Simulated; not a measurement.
Levels of theory for Al4AsN3 (ordering on zincblende)

All numbers come from a PAW code. Values at 0 K without nuclear motion; no magnetic order is allowed, and the phase may be a hypothetical one.

Al4AsN3 as one 8-atom ordering (P-43m) on the zincblende lattice, relaxed with r2SCAN. The symmetry is P-43m (No. 215, cubic); a = 4.703 Å in the conventional setting, 13.00 Å³ an atom. N is surrounded by 4 Al at 1.98 Å; Al is surrounded by 3 N at 1.98 Å and 1 As at 2.24 Å; As is surrounded by 4 Al at 2.24 Å.

```xyz
8
Lattice="4.7026 0.0000 0.0000 0.0000 4.7026 0.0000 0.0000 0.0000 4.7026" Properties=species:S:1:pos:R:3 pbc="T T T"
N     2.3513    0.0000    0.0000
Al    1.0558    3.6468    3.6468
N     0.0000    2.3513    0.0000
Al    3.6468    1.0558    3.6468
N     0.0000    0.0000    2.3513
Al    3.6468    3.6468    1.0558
As    2.3513    2.3513    2.3513
Al    1.0558    1.0558    1.0558
```

Relaxed lattice by functional, symmetry kept:
```json
{"functional": "PBE", "k mesh": "6×6×6", "a (Å)": "4.738", "volume (Å³/atom)": "13.29"}
{"functional": "r2SCAN", "k mesh": "6×6×6", "a (Å)": "4.703", "volume (Å³/atom)": "13.00"}
```

On this one geometry the levels give:
```json
{"level": "PBE", "k mesh": "6×6×6", "gap (eV)": "none (overlap 0.21)", "kind": "–", "edges": "–", "least direct gap (eV)": "–"}
{"level": "PBE+SOC", "k mesh": "6×6×6", "gap (eV)": "none (overlap 0.26)", "kind": "–", "edges": "–", "least direct gap (eV)": "–"}
{"level": "r2SCAN", "k mesh": "6×6×6", "gap (eV)": "none (overlap 0.14)", "kind": "–", "edges": "–", "least direct gap (eV)": "–"}
```
All runs use a smearing of 0.02 eV.
Wave cutoffs: 420 eV, 500 eV (r2SCAN).
Points off the special ones are mesh points or PBE's searched band edges, reused at the other levels.

With r2SCAN the bands overlap by 0.14 eV (counted from 1, band 21 peaks at R and band 22 bottoms out at Γ): no gap. With PBE+SOC the bands overlap by 0.26 eV (counted from 1, band 42 peaks at R and band 43 bottoms out at Γ–X (0.30 of the way from Γ)): no gap.

No level opens a gap, but no hybrid is among them, and semilocal functionals can close a real gap.

Only the levels marked +SOC include spin-orbit coupling.

Overlapping bands make a metal at that level, for which these meshes are coarse; small forces, stresses and energy differences are uncertain. A small overlap in a semilocal functional can be an artefact that a hybrid or GW lifts.

Cost: 5 timed runs behind this (inputs of 8 atoms) needed 5.2 to 18 s of wall time each (median 8.6 s), on 2 threads of AMD EPYC 7R13 (Zen 3), plus one NVIDIA H100 GPU for one of the runs. For example: PBE band structure, 5.2 s on 2 threads; r2SCAN single point, 6.3 s on 2 threads; PBE relaxation, 17 s on 2 threads; r2SCAN relaxation, 18 s on 2 threads. Launch command of the longest: `dft run input.yaml --threads 2 --pin off --max-ram 29491MiB --backend cpu --events-out ev --progress --plain --runs-dir out`. The times give a sense of scale, and aren't a controlled comparison. The hosts were shared, and the program was a development build.
